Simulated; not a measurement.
An ordered 8-atom cell of YIn3N4 on the wurtzite lattice (Cm) at its r2SCAN geometry, run at 2 levels of theory. No magnetic order. The prototype was imposed, so other structures may be more stable.

The PBE+SOC input:
```yaml
crystal:
  lattice:
    - [6.5276546836, -1.8117821432, -0.0796464361]
    - [6.5276546836, 1.8117821432, -0.0796464361]
    - [-2.9316833068, 0.0, 5.5228206579]
  atoms:
    - { symbol: In, position: [-0.0016245362, -0.0016245362, 0.3279987635] }
    - { symbol: In, position: [0.252212116, 0.252212116, 0.9158239031] }
    - { symbol: "N", position: [0.8088623623, 0.8088623623, 0.1335896995] }
    - { symbol: "N", position: [0.0590732509, 0.0590732509, 0.7237966755] }
    - { symbol: In, position: [0.5038386299, 0.5038386299, 0.8400733717] }
    - { symbol: "Y", position: [0.7546777907, 0.7546777907, 0.4250524311] }
    - { symbol: "N", position: [0.3151492999, 0.3151492999, 0.6562352421] }
    - { symbol: "N", position: [0.5578110865, 0.5578110865, 0.2274299136] }
kpoints:
  mp_grid: { grid: [8, 8, 6] }
  band_path:
    path:
      - [0.0, 0.0, 0.0]
      - [0.2750089579, -0.2750089579, 0.0]
      - [0.7249910421, 0.2750089579, 0.0]
      - [0.5, 0.5, 0.0]
      - [0.0, 0.0, 0.5]
      - [0.249963242, -0.249963242, 0.5]
      - [-0.249963242, -0.750036758, 0.5]
      - [-0.5, -0.5, 0.5]
      - [0.0, -0.5, 0.5]
      - [-0.010417, 0.005208, -0.5]
    npoints: 1
hamiltonian:
  xc: pbe
scf:
  occupations: { method: fermi_dirac, width: 0.02 }
  n_extra_bands: 12
magnetization:
  noncollinear: true
  spin_orbit: true
output:
  forces: true
  stress: true
  eigenvalues: true
```

Main results, then, where recorded, the levels near the gap in eV from the Fermi energy (columns number the bands from 0), one row a point of the path (Γ, C, C₂, Y₂, M₂, D, D₂, A, L₂, (-0.010, 0.005, -1/2)):
```
Crystal: 8 atoms, lattice volume = 129.787 Å³
Symmetry: 2 space group operations + 2 with time reversal
Magnetic group: BNS 8.33 (UNI 40)
```
```
Basis set: ecut = 420 eV, 2523 PW (Γ)
k-points: 114 of 384 (time reversal used)
SCF 1 converged in 12 iterations: F = -22186.847226 eV  dr2 = 9.70e-9
Free energy (F): -22186.847226 eV
Fermi energy:    9.209357 eV
--- Forces (eV/Å), atoms counted from 1 ---
  atom   1  In      0.01543      0.00000      0.00826
  atom   2  In    -0.02272      0.00000      0.00494
  atom   3  N     -0.10200      0.00000      0.09400
  atom   4  N       0.01112      0.00000    -0.00057
  atom   5  In      0.01443      0.00000      0.00588
  atom   6  Y     -0.02476      0.00000    -0.02349
  atom   7  N     -0.01157      0.00000    -0.16126
  atom   8  N       0.12010      0.00000      0.07221
--- Stress (GPa, compression-positive) ---
        3.046487       0.000000       0.036195
        0.000000       2.912703       0.000000
        0.036195       0.000000       2.917214
  P = ⅓ Tr σ = 2.9588 GPa (29.588 kbar)
```
```tsv
band_64	band_65	band_66	band_67	band_68	band_69	band_70	band_71	band_72	band_73	band_74	band_75
-0.403	-0.403	-0.337	-0.337	-0.318	-0.318	0.183	0.183	2.894	2.894	3.401	3.401
-1.189	-1.139	-0.899	-0.885	-0.596	-0.563	3.835	3.840	3.880	3.899	4.430	4.441
-1.189	-1.139	-0.899	-0.885	-0.596	-0.563	3.835	3.840	3.880	3.899	4.430	4.441
-0.847	-0.847	-0.424	-0.424	-0.348	-0.348	2.133	2.133	2.705	2.705	3.751	3.751
-1.025	-1.025	-0.218	-0.218	-0.198	-0.198	2.709	2.709	2.824	2.824	4.106	4.106
-1.141	-1.132	-0.736	-0.694	-0.516	-0.511	2.948	2.959	3.522	3.545	3.730	3.757
-1.141	-1.132	-0.736	-0.694	-0.516	-0.511	2.948	2.959	3.522	3.545	3.730	3.757
-0.807	-0.807	-0.550	-0.550	-0.473	-0.473	2.462	2.462	2.935	2.935	4.184	4.184
-1.091	-1.091	-0.701	-0.701	-0.502	-0.502	3.233	3.233	3.520	3.520	3.910	3.910
-1.024	-1.021	-0.227	-0.220	-0.202	-0.195	2.712	2.717	2.830	2.832	4.111	4.116
```

PBE+SOC gives an indirect gap of 0.38 eV, from k = (-0.010, 0.005, -1/2) to Γ; the least direct gap is 0.50 eV at Γ.

HSE06. Against the first input these blocks differ (the band path and keys that only write files left aside):
```yaml
kpoints:
  mp_grid: { grid: [4, 4, 4] }
hamiltonian:
  xc: hse06
scf:
  occupations: { method: fixed }
  n_extra_bands: 6
```
(magnetization left out)

```
Basis set: ecut = 420 eV, 2523 PW (Γ)
k-points: 24 of 64 (time reversal used)
SCF 1 stopped early in 5 iterations: F = -22180.344252 eV  dr2 = 1.26e-5
Exchange kernel: α = 0.2500, screened, ω = 0.2079 Å⁻¹, Wigner–Seitz truncation, v(0) = 1038.7122 eV·Å³, q-mesh 4×4×4
SCF 2 stopped early in 7 iterations: F = -22194.187224 eV  dr2 = 8.50e-6
hybrid outer 1: dexx = +3.733e-2 eV, tail = 5.97e-5 eV
SCF 3 converged in 6 iterations: F = -22194.186526 eV  dr2 = 6.62e-10
hybrid outer 2: dexx = +9.202e-7 eV, tail = 1.21e-8 eV, Δε = 2.63e-3 eV, ΔF = 4.84e-3 eV/Å
Free energy (F): -22194.186526 eV
Fermi energy:    8.295853 eV
--- Forces (eV/Å), atoms counted from 1 ---
  atom   1  In    -0.01862      0.00000    -0.00200
  atom   2  In      0.01073      0.00000    -0.00860
  atom   3  N       0.00331      0.00000      0.01710
  atom   4  N       0.00475      0.00000      0.01665
  atom   5  In    -0.01464      0.00000    -0.00911
  atom   6  Y       0.00103      0.00000      0.00849
  atom   7  N     -0.00805      0.00000    -0.01949
  atom   8  N       0.02146      0.00000    -0.00305
--- Stress (GPa, compression-positive) ---
       -1.167982       0.000000       0.017415
        0.000000      -1.068022       0.000000
        0.017415       0.000000      -1.171011
  P = ⅓ Tr σ = -1.1357 GPa (-11.357 kbar)
```
```tsv
band_32	band_33	band_34	band_35	band_36	band_37
-0.155	-0.091	-0.081	1.311	4.229	4.700
-1.134	-0.829	-0.468	5.154	5.209	5.885
-1.134	-0.829	-0.468	5.154	5.209	5.885
-0.641	-0.191	-0.143	3.423	3.983	5.132
-0.936	-0.015	0.000	4.021	4.131	5.573
-1.026	-0.612	-0.439	4.250	4.859	5.033
-1.026	-0.612	-0.439	4.250	4.859	5.033
-0.604	-0.435	-0.258	3.725	4.255	5.627
-0.930	-0.584	-0.443	4.555	4.814	5.259
-0.930	-0.022	0.000	4.027	4.139	5.582
```

The HSE06 gap is indirect, 1.31 eV (M₂ to Γ), below the direct gap of 1.39 eV at Γ. The mean pressure at these positions is -1.1 GPa, compression counted positive. (The program warns that its thresholds are loose for a hybrid's stress.)

Small level splittings and stresses of the hybrids carry the error of their coarser meshes.

Totals of different functionals, or with and without spin-orbit coupling, can't be compared.

Only the levels marked +SOC include spin-orbit coupling.

The meshes of the hybrids are coarse, so their gaps aren't converged to the digits shown.

Cost: 5 timed runs behind this (inputs of 8 atoms) took 9.5 s to 1.8 min of wall time each (median 54 s), on 2 threads of AMD EPYC 7R13 (Zen 3), plus one NVIDIA H100 GPU for 2 of the runs. For example: PBE band structure, 31 s on 2 threads; HSE06 single point, 54 s on one NVIDIA H100 GPU, with 2 threads; PBE relaxation, 97 s on 2 threads; r2SCAN relaxation, 1.8 min on 2 threads. Launch command of the longest: `dft run input.yaml --threads 2 --pin off --max-ram 20275MiB --backend cpu --events-out ev --progress --plain --runs-dir out`. Each time covers all that its run computed. The hosts were shared, so the times are rough. The program was a development build.
